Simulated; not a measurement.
# B started on a Ti site and B started on a Ti site, 3.56 Å apart on the ideal sites in rutile TiO2, 72 atoms, charge 0

All numbers come from an electronic-structure code (PAW, plane waves, no spin–orbit coupling) at the single k point (¼, ¼, ¼) without its symmetry partners. The atoms were relaxed with PBEsol in a fixed cell; other functionals are single points on those atoms unless said otherwise. The valence top and gap of the host come from its small cell on a dense mesh, with the band extrema sought between the mesh points, lined up by the mean potential, PBEsol gap 1.87 eV, r²SCAN gap 2.24 eV.

Cell: a = 9.183 Å, b = 9.183 Å, c = 8.817 Å, α = 90.00°, β = 90.00°, γ = 90.00°.

Nearest atoms after relaxation, from the placed atom (for vacancies from the middle of the vacant sites): O at 1.37 Å, O at 1.40 Å, O at 1.41 Å, O at 2.50 Å, O at 2.84 Å, O at 2.85 Å, Ti at 2.91 Å, O at 2.92 Å.

Chemical potentials μ are those of reference phases of the elements at zero temperature by the same functional (the usual solids, diamond for C, grey Sn, and the molecules H2, N2, O2, F2, Cl2, Br2 and S8).

```csv
functional,E(defect) − E(host) − Σ nμ + q·E_VBM (eV),monopole (eV),alignment (eV),formation energy at E_F = VBM (eV),moment (μB),"wall time, shared host"
PBEsol,10.23,0.00,0.00,10.23,0.0,30 s on NVIDIA GB300 (relaxation)
```

Problem. Estimate the formation energy and moment that r²SCAN gives on these atoms.

Solution. 11.43 eV at E_F = VBM, moment 0.0 μB.

r²SCAN one-electron levels near the gap (the ten most localised at most), from the host's valence top:

| level (eV) | spin | filling | atoms sharing it | element of the atom with most weight |
| --- | --- | --- | --- | --- |
| -0.21 | up | 0.00 | 45.7 | spread |
| -0.21 | down | 0.00 | 45.7 | spread |
| 2.53 | up | 0.00 | 26.2 | spread |
| 2.53 | down | 0.00 | 26.2 | spread |

The charge may sit partly in a band of the host, at the cell's one k point and not at the band edge; then the formation energy is too high and the charge correction doesn't apply as it stands.

PBEsol tends to spread a hole over several anions where a hybrid would trap it on one, and single points on PBEsol atoms lack that distortion.

All elements are taken at their own reference at once; growth conditions shift these energies, within the limits that competing phases set.

One k point and a cell of this size can leave errors of several tenths of an eV in such numbers.

The boron whose neighbours are listed has three short B–O contacts, at 1.37 to 1.41 Å, typical of trigonal borate units, while the next oxygen, at 2.50 Å, is too far away for a normal bond. B³⁺ is much smaller than Ti⁴⁺ and forms strong, short bonds to a few oxygens, so it probably moves off centre in the cage left by titanium.

Each substitution also leaves the lattice one valence electron short. The empty pair of levels at -0.21 eV fits the two holes expected for the neutral pair, spread over oxygen-derived valence states rather than held in a boron orbital, though their closeness to the band edge leaves the acceptor depth open. The high formation energies, 10.23 eV in PBEsol and 11.43 eV in r²SCAN, suggest that the new B–O bonds don't repay the loss of titanium's bonding to oxygen and the electron deficit. The zero moment describes the paired solution found and doesn't exclude a triplet. Whether the two borons attract each other can't be judged without the energy of an isolated one.
